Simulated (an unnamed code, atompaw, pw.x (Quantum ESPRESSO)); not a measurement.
# What a changed setting does to a pw.x run (bcc Li)

Potential: PAW, atompaw 4.2.0.5, PBE; core none, reference 1s2 2s1 2p0; waves: 1s (bound); 2s (bound); 2p (bound, empty); 2p channel at 4.95 Ry; 3d channel at 0.2 Ry; 3d channel at 1.5 Ry; local part: bessel scheme, radius 2.60 bohr; core correction: none; augmentation: besselshape compensation charge, radius 2.50 bohr; PAW radius 3.00 bohr; waves and projectors: bloechl.

The reference run (k-mesh 13³, cutoffs 40/400 Ry, Fermi–Dirac 0.01 Ry, mixing_beta 0.4, conv_thr 1e-9, no spin) gives -0.17 GPa at 20.371 Å³/atom, where all-electron LAPW gives -0.05 GPa. This run, with its own iteration cap, changes ecutrho/ecutwfc to 1, a wrong or extreme entry chosen on purpose.

```
&control
  calculation='scf', prefix='x', pseudo_dir='./', outdir='./tmp', tstress=.true., disk_io='none'
/
&system
  ibrav=0, nat=1, ntyp=1, ecutwfc=40, ecutrho=40, nbnd=8,
  occupations='smearing', smearing='fd', degauss=0.01
/
&electrons
  conv_thr=1e-09, mixing_beta=0.4, electron_maxstep=70
/
ATOMIC_SPECIES
Li 1.0 Li.UPF
CELL_PARAMETERS angstrom
  -1.72048458 1.72048458 1.72048458
  1.72048458 -1.72048458 1.72048458
  1.72048458 1.72048458 -1.72048458
ATOMIC_POSITIONS crystal
Li 0.0000 0.0000 0.0000
K_POINTS automatic
13 13 13 0 0 0
```

```bash
pw.x < Li.scf.in > Li.scf.out
```

Q: How does the run end?

A: It stops with "set_cutoff: ecutrho <= ecutwfc?!?".

```
Error in routine set_cutoff (1):
     ecutrho <= ecutwfc?!?
```

The run took about 0.7 s on one core of a shared host (AMD EPYC 7R43 64-Core Processor, 256 threads, 1004 GiB, load 49).

Quantum ESPRESSO was version 7.5.
